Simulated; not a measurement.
**What a trial cell of Tl2S relaxes into**

All numbers below come from an electronic-structure code, DFT PBE, scalar-relativistic, plane waves, PAW. Cutoff 420 eV, Γ-centred k mesh, Gaussian smearing, no spin polarisation in the final step.

The start puts Tl2S on the sites of a reported Cr2B cell (I4/mcm, No. 140), with S in place of B, Tl in place of Cr, at a guessed volume.

```yaml
crystal:
  lattice:
    - [-3.81801, 3.81801, 3.17811]
    - [3.81801, -3.81801, 3.17811]
    - [3.81801, 3.81801, -3.17811]
  atoms:
    - { symbol: Tl, position: [0.66700, 0.16700, 0.83400] }
    - { symbol: Tl, position: [0.16700, 0.33300, 0.50000] }
    - { symbol: Tl, position: [0.33300, 0.83300, 0.16600] }
    - { symbol: Tl, position: [0.83300, 0.66700, 0.50000] }
    - { symbol: S, position: [0.25000, 0.25000, 0.00000] }
    - { symbol: S, position: [0.75000, 0.75000, 0.00000] }
```

Cell and atoms relax at zero pressure; the relaxation can't lower the symmetry of the start.

Energies over the elements count from the elements' standard structures at the same level, with no empirical corrections.

Which crystal results?

It keeps I4/mcm (No. 140), but not the shape of the type it started on. Conventional cell: a = 6.759 Å, c = 7.806 Å. Tl has 4 S at 3.16 Å and 5 Tl at 3.42–3.51 Å; around S lie 8 Tl at 3.16 Å.

```xyz
6
Lattice="-3.3797 3.3797 3.9030 3.3797 -3.3797 3.9030 3.3797 3.3797 -3.9030" Properties=species:S:1:pos:R:3 pbc="T T T"
Tl    1.2092    4.5890    0.0000
Tl    2.1705    1.2092    0.0000
Tl    2.1705   -1.2092    3.9030
Tl    1.2092    2.1705    3.9030
S     0.0000    0.0000    1.9515
S     0.0000    0.0000    5.8544
```

What are its volume, energy, density and gap?

The volume per atom is 29.72 Å³ and the density is 8.21 g/cm³. The energy over the elements is -0.17 eV/atom. The gap on the 8×8×8 mesh is 0 eV (a metal).

The final run used a 8×8×8 mesh on its 6-atom cell and 0.10 eV smearing. For metals, differences of a few meV/atom aren't resolved. Spin–orbit coupling is left out. A structure relaxed within its symmetry needn't be a true minimum.

Cost: 2 runs of about 2.7 core-minutes in all, on Intel Xeon Platinum 8581C (Emerald Rapids) (shared hosts).